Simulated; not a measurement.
**Ca3V: from a trial structure to a relaxed crystal**

These are results of DFT PBE, scalar-relativistic, plane waves, PAW, not measurements.

Ca3V was placed on the A15 structure type (Pm-3n, No. 223), with V in place of Si, Ca in place of Cr, at a guessed volume.

The final relaxation ran on this input, with the default PAW datasets:

```yaml
crystal:
  lattice:
    - [6.4453691271, 0.0, 0.0]
    - [0.0, 6.4453691271, 0.0]
    - [0.0, 0.0, 6.4453691271]
  atoms:
    - { symbol: Ca, position: [0.0, 0.5, 0.25] }
    - { symbol: Ca, position: [0.0, 0.5, 0.75] }
    - { symbol: Ca, position: [0.25, 0.0, 0.5] }
    - { symbol: Ca, position: [0.75, 0.0, 0.5] }
    - { symbol: Ca, position: [0.5, 0.75, 0.0] }
    - { symbol: Ca, position: [0.5, 0.25, 0.0] }
    - { symbol: V, position: [0.0, 0.0, 0.0], spin: 3.68 }
    - { symbol: V, position: [0.5, 0.5, 0.5], spin: 3.68 }
basis:
  ecutwfc: 420
kpoints:
  mp_grid: { grid: [6, 6, 6] }
hamiltonian:
  xc: pbe
scf:
  occupations: { method: gaussian, width: 0.1 }
output:
  forces: true
  stress: true
  eigenvalues: true
  populations: true
magnetization:
  spin_polarized: true
relax:
  adjacent_minimum: "off"
  f_tol: 0.01
  max_steps: 80
  cell: { stress_tol: 0.05 }
```

Launched as:

```bash
dft run input.yaml --threads 1 --pin off --max-ram 2560MiB --backend cpu --events-out ev --progress --plain --runs-dir out
```

Time: 2.1 min on 1 thread of Arm Neoverse V2, on a shared host, peak memory 0.79 GiB.

The program printed at the end:

```
SCF converged after 6 iterations
Magnetization: 7.5878 μB (46.7939 up, 39.2061 down)
Absolute magnetization: 8.5405 μB (∫|ρ↑−ρ↓|, with the PAW one-centre terms)
Spin contamination: 0.6464 ħ² per cell (⟨S²⟩ above its minimum at these occupations)
Per-site moments (μB) at R_I (Å): [(0.005634, 1.328356), (0.005634, 1.328356), (0.005634, 1.328356), (0.005634, 1.328356), (0.005634, 1.328356), (0.005634, 1.328356), (3.357299, 1.485147), (3.357299, 1.485147)]
Free energy (F): -16721.744814 eV
Harris-Foulkes:  -16721.744814 eV  (|F-HF|=4.37e-11)
Internal energy: -16721.682362 eV  (E = F + TS)
E sigma→0 (E₀):  -16721.713588 eV
Entropy (-TS):   -0.062452 eV (-7.807 meV/atom)
Fermi energy:    6.310263 eV
--- Per-component energies (eV) ---
  E_band       = -1489.913691
  E_kinetic    = 2324.391074
  E_local      = -7808.037772  (includes V_loc(G=0)·N_el)
  E_nonlocal   = 306.983240
  E_hartree    = 2912.143523
  E_xc         = -1072.511650
  E_vxc        = -1341.913743  (∫ρ·V_xc dr)
  E_paw        = -7384.025953  (= ΣΔE_a)
  E_vpaw       = -795.623678  (= ΣTr[D̂ρ^β])
  E_aug_tail   = 0.000502  (compensation charges beyond the density's cutoff)
  E_ewald      = -6000.625326
  E_smearing   = -0.062452  (= −TS)
  E_closure    =  0.000000  (closes the sum)
  Σ components = -16721.744814   (vs F -16721.744814, Δ=0.00e0)
--- Forces (eV/Å), atoms counted from 1 ---
  atom   1  Ca     0.00000000     0.00000000     0.00000000
  atom   2  Ca     0.00000000     0.00000000     0.00000000
  atom   3  Ca     0.00000000     0.00000000     0.00000000
  atom   4  Ca     0.00000000     0.00000000     0.00000000
  atom   5  Ca     0.00000000     0.00000000     0.00000000
  atom   6  Ca     0.00000000     0.00000000     0.00000000
  atom   7  V      0.00000000     0.00000000     0.00000000
  atom   8  V      0.00000000     0.00000000     0.00000000
  max |Σ_I F_I| component: 2.82e-18 eV/Å
--- Stress (GPa, compression-positive) ---
       -0.028159       0.000000       0.000000
        0.000000      -0.028159       0.000000
        0.000000       0.000000      -0.028159
  P = ⅓ Tr σ = -0.0282 GPa (-0.282 kbar)
  k-point 0 ↑: bands = ["-58.2658", "-58.2658", "-35.2484", "-35.2362", "-35.2362", "-35.1895", "-35.1895", "-35.1895", "-32.1454", "-32.1454", "-32.1454", "-32.1454", "-32.1454", "-32.1454", "-16.5650", "-16.5650", "-16.5288", "-16.2521", "-16.2521", "-16.2521", "-16.1666", "-16.1666", "-16.1666", "-16.1665", "-16.1665", "-16.1665", "-16.1417", "-16.1417", "-16.1417", "-16.0986", "-16.0986", "-16.0986", "1.7706", "4.2608", "4.9163", "4.9163", "5.5359", "5.5359", "5.5359", "5.7056", "5.7056", "5.7056", "5.8308", "5.8308", "6.1562", "6.1562", "6.1562", "6.6489", "6.6489", "6.6489", "6.8529", "6.8529", "6.8529", "7.1502", "7.1502", "7.3860", "7.9660"]
  k-point 1 ↑: bands = ["-58.2658", "-58.2658", "-35.2469", "-35.2368", "-35.2338", "-35.1929", "-35.1895", "-35.1895", "-32.1454", "-32.1454", "-32.1454", "-32.1454", "-32.1454", "-32.1454", "-16.5638", "-16.5525", "-16.5141", "-16.2511", "-16.2511", "-16.2459", "-16.1760", "-16.1760", "-16.1726", "-16.1648", "-16.1559", "-16.1559", "-16.1438", "-16.1438", "-16.1434", "-16.1296", "-16.0988", "-16.0988", "1.8864", "4.0379", "4.7578", "4.9881", "5.4765", "5.4765", "5.7273", "5.7282", "5.7292", "5.7292", "5.8069", "5.8350", "6.1120", "6.1971", "6.1971", "6.3769", "6.6427", "6.6427", "6.9239", "6.9272", "6.9272", "7.2142", "7.2899", "7.5576", "8.0386"]
  k-point 2 ↑: bands = ["-58.2658", "-58.2658", "-35.2439", "-35.2385", "-35.2261", "-35.2021", "-35.1895", "-35.1895", "-32.1454", "-32.1454", "-32.1454", "-32.1454", "-32.1454", "-32.1453", "-16.5604", "-16.5504", "-16.4407", "-16.2492", "-16.2492", "-16.2294", "-16.2173", "-16.1852", "-16.1812", "-16.1812", "-16.1603", "-16.1508", "-16.1508", "-16.1479", "-16.1452", "-16.1452", "-16.0991", "-16.0991", "2.2240", "3.4102", "4.8438", "5.1375", "5.4005", "5.4005", "5.6692", "5.7151", "5.7272", "5.7272", "5.7905", "5.9392", "6.0068", "6.0783", "6.3062", "6.3062", "6.6232", "6.6232", "7.0725", "7.0725", "7.1134", "7.3046", "7.5402", "7.7056", "8.2137"]
  k-point 19 ↓: bands = ["-55.4540", "-55.4540", "-35.2113", "-35.2113", "-35.2113", "-35.2113", "-35.2113", "-35.2113", "-29.3525", "-29.3525", "-29.3525", "-29.3525", "-29.3525", "-29.3525", "-16.3457", "-16.3457", "-16.3457", "-16.3457", "-16.3457", "-16.3457", "-16.2256", "-16.2256", "-16.1715", "-16.1715", "-16.1715", "-16.1715", "-16.1715", "-16.1715", "-16.1496", "-16.1496", "-16.1496", "-16.1496", "4.8356", "4.8356", "4.8857", "4.8857", "4.8857", "4.8857", "4.8857", "4.8857", "7.5832", "7.5832", "7.5832", "7.5832", "7.7623", "7.7623", "7.7623", "7.7623", "7.7623", "7.7623", "7.9277", "7.9277", "7.9277", "7.9277", "7.9277", "7.9277", "9.4990"]
--- Relaxed structure (2 steps of the walk, 2 accepted, 1 SCFs on fresh bases) ---
  F+E_penalty+E_count = -16721.74481360 eV   max|allowed force component| = 2.313e-18 eV/Å   (the final SCF, on the basis selected at the relaxed cell)
  cell:  # Å, volume = 267.1536 Å³
    - [6.440512, 0.000000, 0.000000]
    - [0.000000, 6.440512, 0.000000]
    - [0.000000, 0.000000, 6.440512]
  atoms:
    - { symbol: Ca, position: [0.000000, 0.5, 0.25] }
    - { symbol: Ca, position: [0.000000, 0.5, 0.75] }
    - { symbol: Ca, position: [0.25, 0.000000, 0.5] }
    - { symbol: Ca, position: [0.75, 0.000000, 0.5] }
    - { symbol: Ca, position: [0.5, 0.75, 0.000000] }
    - { symbol: Ca, position: [0.5, 0.25, 0.000000] }
    - { symbol: V, position: [0.000000, 0.000000, 0.000000] }
    - { symbol: V, position: [0.5, 0.5, 0.5] }
--- Löwdin populations: 8 sites ---
  site symbol q [e]    m [muB]
     0     Ca      9.3006    -0.0798
     1     Ca      9.3006    -0.0798
     2     Ca      9.3006    -0.0798
     3     Ca      9.3006    -0.0798
     4     Ca      9.3006    -0.0798
     5     Ca      9.3006    -0.0798
     6      V     13.4958     3.8069
     7      V     13.4958     3.8069
  spilling = 0.037266 (of n_electrons = 86.000000)
```

Total energies depend on the potentials used, so only differences within one code and one set of settings carry meaning.

The result has space group Pm-3n (No. 223). Ca has 2 Ca at 3.22 Å, 4 V at 3.60 Å and 8 Ca at 3.94 Å; V is coordinated by 12 Ca at 3.60 Å.

Against the elements it lies at 0.53 eV/atom. Formation energies are uncorrected and refer to the elements' standard structures at the same level.

For metals, differences of a few meV/atom aren't resolved.

Symmetry constrained the relaxation, so the result can be a saddle point.